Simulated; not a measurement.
Cu Kα1 powder pattern (kinematic, no thermal factors).
2θ (°) (relative intensity): 18.29 (4), 19.28 (8), 20.70 (41), 26.70 (100), 31.95 (57), 34.58 (8), 37.06 (13), 37.59 (10), 38.38 (7), 39.13 (14), 43.52 (1), 47.80 (3), 50.77 (6), 51.38 (6), 53.20 (9), 53.82 (24), 54.99 (13), 56.95 (10), 58.65 (4), 60.70 (1), 63.42 (5), 63.59 (1), 66.80 (14), 69.89 (11), 70.77 (2), 71.27 (2), 72.79 (6), 73.30 (9), 77.45 (2), 80.24 (6), 81.85 (1), 87.01 (2), 87.67 (6)

The pattern is computed from a structure relaxed with DFT PBE, scalar-relativistic, plane waves, PAW. No spin polarisation. Its elements are Al, Ca, O.

Give the structure.

CaAl2O4.
Space group P6_3/mmc (No. 194). a = 5.597 Å, b = 5.597 Å, c = 9.200 Å, α = 90.00°, β = 90.00°, γ = 120.00°
| atom | site | symmetry | x | y | z |
| --- | --- | --- | --- | --- | --- |
| Ca | 2b | -6m2 | 0.0000 | 0.0000 | 0.2500 |
| Al | 4f | 3m. | 0.3333 | 0.6667 | 0.9402 |
| O | 6g | .2/m. | 0.0000 | 0.5000 | 0.0000 |
| O | 2d | -6m2 | 0.3333 | 0.6667 | 0.7500 |

A pattern alone doesn't exclude other cells with like lines; this is the one computed.

It was reached by relaxing an invented guess, and it needn't be the stable form of this composition.

Wall times with 14 atoms in the input, where recorded: PBE cell relaxation, 67 s; PBE single point, 2.1 min. They ran on one thread of Arm Neoverse V1. Each time covers all that its run computed. The hosts were shared with other jobs. The program was a development build.
